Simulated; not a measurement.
# MgTe, a known structure type with other elements, at an estimated volume

```yaml
crystal:
  lattice:
    - [0.00000, 3.03481, 3.03481]
    - [3.03481, 0.00000, 3.03481]
    - [3.03481, 3.03481, 0.00000]
  atoms:
    - { symbol: Mg, position: [0.00000, 0.00000, 0.00000] }
    - { symbol: Te, position: [0.50000, 0.50000, 0.50000] }
```

Method: PBE, no spin polarisation; PAW, plane waves to 420 eV, 7×7×7 Γ-centred mesh, methfessel-paxton occupations (width 0.2004 eV), atoms fixed.

Task: Which element gives electrons and which takes them?

Result: Bader charges in e: Mg +1.57, Te -1.57. In the mean Mg gives up most and Te takes most.

Task: What is the character of the valence top and the conduction bottom?

Result: Within 0.7 eV of the edges, the states project mainly on Te p (97 %) below the gap and on Mg s (77 %) above it.

Task: What does the stress say?

Result: The pressure is -2.0 GPa (compression positive), so with the atoms held at these fractions the cell would first shrink.

Task: Is there a gap, and of what kind?

Result: The gap is 0.41 eV, indirect (the least direct gap found is 1.82 eV). A semilocal functional usually gives too small a gap.

Task: What is the formation energy?

Result: -0.81 eV an atom against the elements' usual phases (free molecules for gases, crystals otherwise, with no correction for O₂ or N₂), so it is bound against them; other compounds may still compete. Relaxing would lower it.

Task: Describe some of the short contacts.

Result: Mg–Te at 3.03 Å: least valence density 0.12 e/Å³ and ELF 0.09 there, a closed-shell (ionic or weak) contact. Both are smooth PAW fields, read partly inside the augmentation spheres.

Origin: a known structure type with other elements, at an estimated volume, so it need not be a known compound. Caveats: no spin-orbit coupling, which can shift this gap by tenths of an eV; wide smearing; the mesh misses a band edge that the path finds.

Cost: the run behind this (2 atoms in its input) needed 14 s (wall time) on one thread (processor not recorded). The program was a development build.
